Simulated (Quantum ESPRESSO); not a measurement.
# TePb (Fm-3m): modes at Γ and the response to a field, part 3 of 5

Which modes does TePb (Fm-3m) have at the zone centre?

Quantum ESPRESSO 7.5; DFT PBE, scalar-relativistic, plane waves, GBRV ultrasoft pseudopotentials.

So far. Step 5 (Zone-centre response): The acoustic modes at Γ come out as far as 0.8 cm⁻¹ from zero, where they should vanish, a small numerical error; the Born charges miss their sum rule by 0.021 e, which is fair. Step 6 (Zone-centre analysis): The rule moves no optical mode by more than 0.1 cm⁻¹.

**7. Check by a frozen phonon**

The atoms are moved along one mode, by 0.015 Å at most in any Cartesian component, and the restoring forces give its frequency without the response code: a check of the response kernel of this functional.

frozen.in

```
&CONTROL
  calculation = 'scf'
  prefix      = 'x'
  outdir      = './tmp'
  pseudo_dir  = './pseudo'
  tprnfor     = .true.
/
&SYSTEM
  ibrav       = 0
  nat         = 2
  ntyp        = 2
  ecutwfc     = 50.0
  ecutrho     = 400.0
  occupations = 'fixed'
  nbnd        = 12
/
&ELECTRONS
  conv_thr         = 1.0d-11
  mixing_beta      = 0.7
  electron_maxstep = 100
/
ATOMIC_SPECIES
 Te    127.6000  Te.upf
 Pb    207.2000  Pb.upf
CELL_PARAMETERS angstrom
    -3.281283288    0.000000000    3.281283288
     0.000000000    3.281283288    3.281283288
    -3.281283288    3.281283288    0.000000000
ATOMIC_POSITIONS crystal
 Te     0.497714309   0.502285691   0.502285691
 Pb     0.001407685  -0.001407685  -0.001407685
K_POINTS automatic
 8 8 8 0 0 0
```

Run with:

```
OMP_NUM_THREADS=1 mpirun -n 4 pw.x -nk 4 -in frozen.in > frozen.out
```

Log:

```text
[banners, grids, parts of the stress and lines that vanish by symmetry left out]
[banner, memory and clock lines left out]
Program PWSCF v.7.5

     Message from routine setup:
     using ibrav=0 with symmetry is DISCOURAGED, use correct ibrav instead

     G-vector sticks info

     bravais-lattice index     =            0
     lattice parameter (alat)  =       8.7692  a.u.
     unit-cell volume          =     476.8236 (a.u.)^3
     number of atoms/cell      =            2
     number of atomic types    =            2
     number of electrons       =        20.00
     number of Kohn-Sham states=           12
     kinetic-energy cutoff     =      50.0000  Ry
     charge density cutoff     =     400.0000  Ry
     scf convergence threshold =      1.0E-11
     mixing beta               =       0.7000
     number of iterations used =            8  plain     mixing
     Exchange-correlation= SLA  PW   PBE  PBE
                           (   1   4   3   4   0   0   0)

     celldm(1)=   8.769152  celldm(2)=   0.000000  celldm(3)=   0.000000
     celldm(4)=   0.000000  celldm(5)=   0.000000  celldm(6)=   0.000000

     crystal axes: (cart. coord. in units of alat)
               a(1) = (  -0.707107   0.000000   0.707107 )
               a(2) = (   0.000000   0.707107   0.707107 )
               a(3) = (  -0.707107   0.707107   0.000000 )

     reciprocal axes: (cart. coord. in units 2 pi/alat)
               b(1) = ( -0.707107 -0.707107  0.707107 )
               b(2) = (  0.707107  0.707107  0.707107 )
               b(3) = ( -0.707107  0.707107 -0.707107 )

     PseudoPot. # 1 for Te read from file:
     ./pseudo/Te.upf
     Pseudo is Ultrasoft + core correction, Zval =  6.0
     Using radial grid of  891 points,  5 beta functions with:
                l(1) =   0
                l(2) =   0
                l(3) =   1
                l(4) =   1
                l(5) =   2
     Q(r) pseudized with  6 coefficients,  rinner =    1.800   1.800   1.800
                                                       1.800   1.800

     PseudoPot. # 2 for Pb read from file:
     ./pseudo/Pb.upf
     Pseudo is Ultrasoft + core correction, Zval = 14.0
     Using radial grid of  899 points,  6 beta functions with:
                l(1) =   0
                l(2) =   0
                l(3) =   1
                l(4) =   1
                l(5) =   2
                l(6) =   2
     Q(r) pseudized with  6 coefficients,  rinner =    1.000   1.000   1.000
                                                       1.000   1.000

     atomic species   valence    mass     pseudopotential
     Te                6.00   127.60000     Te( 1.00)
     Pb               14.00   207.20000     Pb( 1.00)

      8 Sym. Ops. (no inversion) found

   Cartesian axes

     site n.     atom                  positions (alat units)
         1        Te     tau(   1) = (  -0.7071068   0.7103392   0.7071068  )
         2        Pb     tau(   2) = (   0.0000000  -0.0019908   0.0000000  )

     number of k points=    59
                       cart. coord. in units 2pi/alat
        k(    1) = (   0.0000000   0.0000000   0.0000000), wk =   0.0039062
        k(    2) = (  -0.0883883   0.0883883  -0.0883883), wk =   0.0312500
        k(    3) = (  -0.1767767   0.1767767  -0.1767767), wk =   0.0312500
        [... further k-points left out ...]

     Dense  grid:    64431 G-vectors     FFT dimensions: (  60,  60,  60)

     Smooth grid:    22899 G-vectors     FFT dimensions: (  40,  40,  40)

     Initial potential from superposition of free atoms

     starting charge      19.9974, renormalised to      20.0000

     negative rho (up, down):  1.602E-02 0.000E+00
     Starting wfcs are   13 randomized atomic wfcs

     per-process dynamical memory:    49.8 Mb

     Self-consistent Calculation

     iteration #  1     ecut=    50.00 Ry     beta= 0.70
     Davidson diagonalization with overlap
     ethr =  1.00E-02,  avg # of iterations =  2.2

     Threshold (ethr) on eigenvalues was too large:
     Diagonalizing with lowered threshold

     Davidson diagonalization with overlap
     ethr =  2.10E-04,  avg # of iterations =  2.5

     negative rho (up, down):  1.512E-02 0.000E+00

     total energy              =    -190.70111243 Ry
     estimated scf accuracy    <       0.04062402 Ry

     iteration #  2     ecut=    50.00 Ry     beta= 0.70
     Davidson diagonalization with overlap
     ethr =  2.03E-04,  avg # of iterations =  2.8

     negative rho (up, down):  1.550E-02 0.000E+00

     total energy              =    -190.71238344 Ry
     estimated scf accuracy    <       0.02004693 Ry

     iteration #  3     ecut=    50.00 Ry     beta= 0.70
     Davidson diagonalization with overlap
     ethr =  1.00E-04,  avg # of iterations =  2.0

     negative rho (up, down):  1.546E-02 0.000E+00

     total energy              =    -190.71665708 Ry
     estimated scf accuracy    <       0.00017121 Ry

     iteration #  4     ecut=    50.00 Ry     beta= 0.70
     Davidson diagonalization with overlap
     ethr =  8.56E-07,  avg # of iterations =  7.1

     negative rho (up, down):  1.550E-02 0.000E+00

     total energy              =    -190.71675729 Ry
     estimated scf accuracy    <       0.00007681 Ry

     iteration #  5     ecut=    50.00 Ry     beta= 0.70
     Davidson diagonalization with overlap
     ethr =  3.84E-07,  avg # of iterations =  2.7

     negative rho (up, down):  1.556E-02 0.000E+00

     total energy              =    -190.71676658 Ry
     estimated scf accuracy    <       0.00000742 Ry

     iteration #  6     ecut=    50.00 Ry     beta= 0.70
     Davidson diagonalization with overlap
     ethr =  3.71E-08,  avg # of iterations =  8.0

     negative rho (up, down):  1.559E-02 0.000E+00

     total energy              =    -190.71678176 Ry
     estimated scf accuracy    <       0.00000334 Ry

     iteration #  7     ecut=    50.00 Ry     beta= 0.70
     Davidson diagonalization with overlap
     ethr =  1.67E-08,  avg # of iterations =  2.6

     negative rho (up, down):  1.561E-02 0.000E+00

     total energy              =    -190.71678228 Ry
     estimated scf accuracy    <       0.00000012 Ry

     iteration #  8     ecut=    50.00 Ry     beta= 0.70
     Davidson diagonalization with overlap
     ethr =  6.06E-10,  avg # of iterations = 10.2

     negative rho (up, down):  1.561E-02 0.000E+00

     total energy              =    -190.71678260 Ry
     estimated scf accuracy    <          9.3E-09 Ry

     iteration #  9     ecut=    50.00 Ry     beta= 0.70
     Davidson diagonalization with overlap
     ethr =  4.65E-11,  avg # of iterations =  7.0

     negative rho (up, down):  1.561E-02 0.000E+00

     total energy              =    -190.71678260 Ry
     estimated scf accuracy    <          4.6E-09 Ry

     iteration # 10     ecut=    50.00 Ry     beta= 0.70
     Davidson diagonalization with overlap
     ethr =  2.32E-11,  avg # of iterations =  2.4

     negative rho (up, down):  1.561E-02 0.000E+00

     total energy              =    -190.71678260 Ry
     estimated scf accuracy    <          1.1E-10 Ry

     iteration # 11     ecut=    50.00 Ry     beta= 0.70
     Davidson diagonalization with overlap
     ethr =  5.68E-13,  avg # of iterations = 12.1

     negative rho (up, down):  1.561E-02 0.000E+00

     End of self-consistent calculation

          k = 0.0000 0.0000 0.0000 (  2741 PWs)   bands (ev):

    -9.8601  -9.8600  -9.8548  -9.8547  -9.8547  -4.8463   1.0840   5.6326
     5.6340   5.6340  10.8916  10.8951

          k =-0.0884 0.0884-0.0884 (  2809 PWs)   bands (ev):

    -9.8614  -9.8613  -9.8543  -9.8529  -9.8528  -4.7212   0.7139   5.6688
     5.6700   5.8248  10.1235  10.3041

     [... levels at further k-points left out ...]

     highest occupied, lowest unoccupied level (ev):     6.8007    7.6060

!    total energy              =    -190.71678260 Ry
     estimated scf accuracy    <          3.5E-12 Ry

     The total energy is the sum of the following terms:
     one-electron contribution =     -48.31231201 Ry
     hartree contribution      =      35.92254381 Ry
     xc contribution           =     -77.79493377 Ry
     ewald contribution        =    -100.53208064 Ry

     convergence has been achieved in  11 iterations

     negative rho (up, down):  1.561E-02 0.000E+00

     Forces acting on atoms (cartesian axes, Ry/au):

     atom    1 type  1   force =    -0.00000000   -0.00011525   -0.00000000
     atom    2 type  2   force =     0.00000000    0.00011525    0.00000000

     Total force =     0.000163     Total SCF correction =     0.000000

     XML data file, charge density, pseudopotentials, collected wavefunctions
```

The job ended after 15 s (4 MPI ranks of Arm Neoverse V2, shared host; 58 s of CPU time).

Numbers from this step:

| Property | Result |
| --- | --- |
| gap on the k-mesh | 0.8053 eV |
| frequency from the forces | 20.5 cm⁻¹ |
| frequency from linear response | 19.8 cm⁻¹ |

The forces give 20.5 cm⁻¹ against 19.8 cm⁻¹ from linear response after the sum rule.

**8. The LO-TO splitting (1 0 0)**

A longitudinal polar mode sets up a macroscopic field that stiffens it; the term hangs on the direction from which q goes to zero.

dynmat.in

```
&INPUT
  fildyn = 'g.dyn'
  asr    = 'simple'
  fileig = 'dynmat.eig'
  q(1)   = 1.0
  q(2)   = 0.0
  q(3)   = 0.0
/
```

Run with:

```
dynmat.x -in dynmat.in > dynmat.out
```

Log:

```text
[banner, memory and clock lines left out]
Program DYNMAT v.7.5

     Reading Dynamical Matrix from file g.dyn
     ...Force constants read
     ...epsilon and Z* read

     Polarizability (A^3 units)
     multiply by 0.101717 for Clausius-Mossotti correction
       148.968496    0.000000    0.000000
         0.000000  148.968496   -0.000000
         0.000000   -0.000000  148.968496

     IR activities are in (D/A)^2/amu units

# mode   [cm-1]    [THz]      IR
    1     -0.00   -0.0000    0.0000
    2      0.00    0.0000    0.0000
    3      0.00    0.0000    0.0000
    4     19.77    0.5927    9.6080
    5     19.77    0.5927    9.6080
    6    104.59    3.1356    9.6080
```

The job ended after 0.5 s (1 thread).

Read from the output:

* highest mode moved by the LO-TO term: 104.6 cm⁻¹

Zone-centre frequencies as printed; negative means imaginary. Modes:

| mode | frequency (cm⁻¹) |
| --- | --- |
| 1 | 0 |
| 2 | 0 |
| 3 | 0 |
| 4 | 19.77 |
| 5 | 19.77 |
| 6 | 104.6 |

The field moves one mode, from 20 to 105 cm⁻¹; the others stay.

**9. Self-consistent run for the response, volume × 0.94**

Bonds stiffen under compression, so frequencies follow the volume; the atoms are not relaxed anew.

scf.in

```
&CONTROL
  calculation = 'scf'
  prefix      = 'x'
  outdir      = './tmp'
  pseudo_dir  = './pseudo'
  tprnfor     = .true.
  tstress     = .true.
/
&SYSTEM
  ibrav       = 0
  nat         = 2
  ntyp        = 2
  ecutwfc     = 50.0
  ecutrho     = 400.0
  occupations = 'fixed'
  nbnd        = 12
/
&ELECTRONS
  conv_thr         = 1.0d-12
  mixing_beta      = 0.7
  electron_maxstep = 100
/
ATOMIC_SPECIES
 Te    127.6000  Te.upf
 Pb    207.2000  Pb.upf
CELL_PARAMETERS angstrom
    -3.214299528    0.000000000    3.214299528
     0.000000000    3.214299528    3.214299528
    -3.214299528    3.214299528    0.000000000
ATOMIC_POSITIONS crystal
 Te     0.500000000   0.500000000   0.500000000
 Pb     0.000000000   0.000000000   0.000000000
K_POINTS automatic
 8 8 8 0 0 0
```

Run with:

```
OMP_NUM_THREADS=1 mpirun -n 4 pw.x -nk 4 -in scf.in > scf.out
```

Log:

```text
[banners, grids, parts of the stress and lines that vanish by symmetry left out]
[banner, memory and clock lines left out]
Program PWSCF v.7.5

[...]
kinetic-energy cutoff     =      50.0000  Ry
     charge density cutoff     =     400.0000  Ry
     scf convergence threshold =      1.0E-12
[...]
Exchange-correlation= SLA  PW   PBE  PBE
                           (   1   4   3   4   0   0   0)
[...]
48 Sym. Ops., with inversion, found
[...]
number of k points=    29
[...]
c_bands:  3 eigenvalues not converged
[...]
End of self-consistent calculation
[...]
highest occupied, lowest unoccupied level (ev):     7.7169    8.3862
!    total energy              =    -190.71423896 Ry
[...]
convergence has been achieved in  13 iterations
[...]
atom    1 type  1   force =    -0.00000000    0.00000000   -0.00000000
     atom    2 type  2   force =     0.00000000   -0.00000000    0.00000000
     Total force =     0.000000     Total SCF correction =     0.000000
[...]
total   stress  (Ry/bohr**3)                   (kbar)     P=       27.40
[...]
XML data file, charge density, pseudopotentials, collected wavefunctions
```

Elapsed: 11 s, on 4 MPI ranks; 43 s of CPU time.

Numbers from this step:

```yaml
volume_per_atom: 33.21 Å³
pressure: 2.740 GPa
gap_on_the_k_mesh: 0.6693 eV
```

[end of part 3 of 5]

[Host names and launcher messages were left out of these logs when they were recorded.]

[Logs are printed without paths, hosts, clocks, repeated set-up lines and the standing remarks that a program may print on its own settings, such as how far it seeks lower states.]

[Hosts, paths, dates, database ids (printed as entryN), source tags and the programs' standing remarks are cut or masked in the printed files.]
